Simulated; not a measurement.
## Trial structures of AgHgF3

AgHgF3 was placed in 5 structures, borrowed from other compounds or built from prototypes, and relaxed with PBEsol and then r2SCAN+rVV10, symmetry kept. Energies are static, from a final single point; gaps are the least over its mesh and special points. Computed values alone, no measurements; non-magnetic cells, some hypothetical.

| start | ends in | volume (Å³/atom) | energy, r2SCAN+rVV10 (meV/atom) | gap, r2SCAN+rVV10 (eV) | shaken (PBEsol) |
| --- | --- | --- | --- | --- | --- |
| NaNbO3 type (No. 148) | R-3 | 14.60 | 14 | 0.17 | not tested |
| KZnF3 type (No. 221) | Pm-3m | 17.43 | 244 | metal | falls 166 meV |
| NaFeF3 type (No. 63) | Cmcm | 14.41 | 7 | 0.24 | not tested |
| KVCl3 type (No. 194) | P6_3/mmc | 15.91 | 242 | 1.07 | not tested |
| NaNbO3 type (No. 161) | R3c | 14.17 | 0 | 0.28 | not tested |

Energies count from the lowest cell; the last column tells what a randomly displaced small cell does when relaxed without symmetry, which tests only the distortions that fit it.

The two lowest cells, from NaNbO3 type (No. 161) and NaFeF3 type (No. 63), differ by 7 meV an atom, too little for a functional to decide. Other structures, not tried here, could lie lower.

The cells shaken are PBEsol's, whose volumes can differ from those tabled by ten per cent. The falls are PBEsol's, in meV an atom on the shaken cell's own mesh; a cell that falls isn't a minimum, and its place in the table may change once it distorts.

The cells in order of energy (the first three):
- NaNbO3 type (No. 161): R3c, 14.17 Å³ an atom. Around Ag lie 6 F at 2.32–2.55 Å; around Hg lie 6 F at 2.26–2.38 Å; around F lie 2 Hg at 2.26–2.38 Å and 2 Ag at 2.32–2.55 Å.
- NaFeF3 type (No. 63): Cmcm, 14.41 Å³ an atom. Ag has 8 F at 2.42–2.78 Å; Hg has 6 F at 2.26–2.33 Å; F has 2 Hg at 2.26 Å and 2 Ag at 2.42 Å; F has 2 Hg at 2.33 Å and 3 Ag at 2.52–2.78 Å.
- NaNbO3 type (No. 148): R-3, 14.60 Å³ an atom. Around Ag lie 6 F at 2.34–2.55 Å; around Hg lie 6 F at 2.25–2.38 Å; around F lie 2 Hg at 2.25–2.38 Å and 2 Ag at 2.34–2.55 Å.

The lowest symmetric cell:
```
Ag Hg F
1.0
     3.11873    1.80060    4.20538
    -3.11873    1.80060    4.20538
     0.00000   -3.60120    4.20538
Ag Hg F
2 2 6
Direct
  0.73639 0.73639 0.73639
  0.23639 0.23639 0.23639
  0.96360 0.96360 0.96360
  0.46360 0.46360 0.46360
  0.80149 0.36682 0.10320
  0.10320 0.80149 0.36682
  0.36682 0.10320 0.80149
  0.86682 0.30149 0.60320
  0.30149 0.60320 0.86682
  0.60320 0.86682 0.30149
```

No spin-orbit coupling is included; it can move band edges with weight on the heavy atoms by tenths of an eV.

Wall-clock times with 5 to 10 atoms in the input: r2SCAN+rVV10 single point (5 runs), 11 to 32 s each; PBEsol relaxation (6 runs), 42 s to 11 min each; r2SCAN+rVV10 relaxation (5 runs), 31 s to 3.8 min each. They ran on 2 to 4 threads of various Arm Neoverse and Intel Xeon processors. Launch command of the longest: `dft run input.yaml --threads 2 --pin off --max-ram 2211MiB --backend cpu --events-out ev --progress --plain --runs-dir out`. This isn't a like-for-like benchmark. The hosts were shared with other jobs. The program was a development build.
